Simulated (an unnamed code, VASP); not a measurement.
Two plane-wave programs on ZrS2

```
CELL_PARAMETERS angstrom
0.00000 3.12836 3.12836
3.12836 0.00000 3.12836
3.12836 3.12836 0.00000
ATOMIC_POSITIONS crystal
Zr 0.00000 0.00000 0.00000
S 0.25000 0.25000 0.25000
S 0.75000 0.75000 0.75000
```

The cell was built by a generator and needn't be a form met in nature.

Alike in both runs: task single point; functional PBEsol; k mesh 6 × 6 × 6; occupations fermi-dirac, width 0.02 eV; no spin polarisation.

|  | VASP | unnamed code |
| --- | --- | --- |
| version | VASP 6.6.1 | unnamed code |
| potentials or method | VASP PAW PBE potentials, release 64 (Zr_sv, S) | plane waves, PAW |
| plane-wave cutoff (eV) | 520 | 420 |
| valence electrons in the cell | 24 | 24 |

```csv
,VASP,unnamed code,unnamed code less VASP
pressure (GPa),-3.5,-3.5,-0.06
```

Caveats: the PAW data sets were made with another functional, which shifts forces and pressure a little (VASP).

Cost of the runs:

- unnamed code: 0.6 s of wall time on 4 threads (processor not recorded), started by `dft run input.yaml --threads 4 --pin off --max-ram 3686MiB --backend cpu --events-out ev --progress --plain --runs-dir out`.

Each time is that of a single run on a shared host, so it is rough. A time includes anything else that the run computed. The unnamed code was a development build.
